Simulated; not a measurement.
# TaO2 (CdI2-type structure)

Computed with an electronic-structure code (plane waves, PAW, 420 eV cutoff): PBEsol, scalar-relativistic, collinear spin, Γ-centred 12×12×6 mesh, 0.05 eV Gaussian smearing; PAW files: the program's generated set soft_2.

```
Ta O
1.0
     3.00869    0.00000    0.00000
    -1.50435    2.60560    0.00000
     0.00000    0.00000    5.26334
Ta O
1 2
Direct
  0.00000 0.00000 0.00000
  0.33333 0.66667 0.21254
  0.66667 0.33333 0.78746
```

The start was a prototype's sites filled with these elements, not a measured cell.

Magnetic state: non-magnetic, site spin moments none.

The cell above was scaled in volume, and shape and atoms were relaxed at each volume within its symmetry. Energies are counted from the cell above.

The cell is relaxed to zero pressure at this level.

```csv
V (Å³/atom),ΔE (meV/atom),P (GPa)
13.20,0.6,0.35
13.48,0.2,0.08
13.75,0.0,0.02
14.03,0.0,-0.15
14.30,0.0,-0.05
```

Problem. Can a bulk modulus be trusted from these points?

Solution. No. The energies are smooth (scatter 0.00 meV/atom), but the pressures don't fall steadily as the cell grows, and the fit's B0′ of 48.3 is out of the usual range: the curve is too flat or too lopsided over this range, as for soft or weakly bound crystals, and a third-order form can't fix it.

The fit puts its minimum at 13.91 Å³/atom, 1.1 % over the cell above, so zero pressure fixes the volume only loosely here.

No spin–orbit coupling, a notable omission for heavy elements. The starting moments died out; a magnetic state reached from other starts isn't excluded. The structure is built of weakly bound layers, and this functional has no dispersion term, so their spacing and all that hangs on it (volume, the soft elastic constants, low modes, dielectric constants) are poorly given. The run is a metal.

Run times: 5 of the runs behind this (inputs of 3 atoms) needed 15 to 28 s of wall time each (median 20 s), on 4 threads (processor not recorded). The program was a development build.
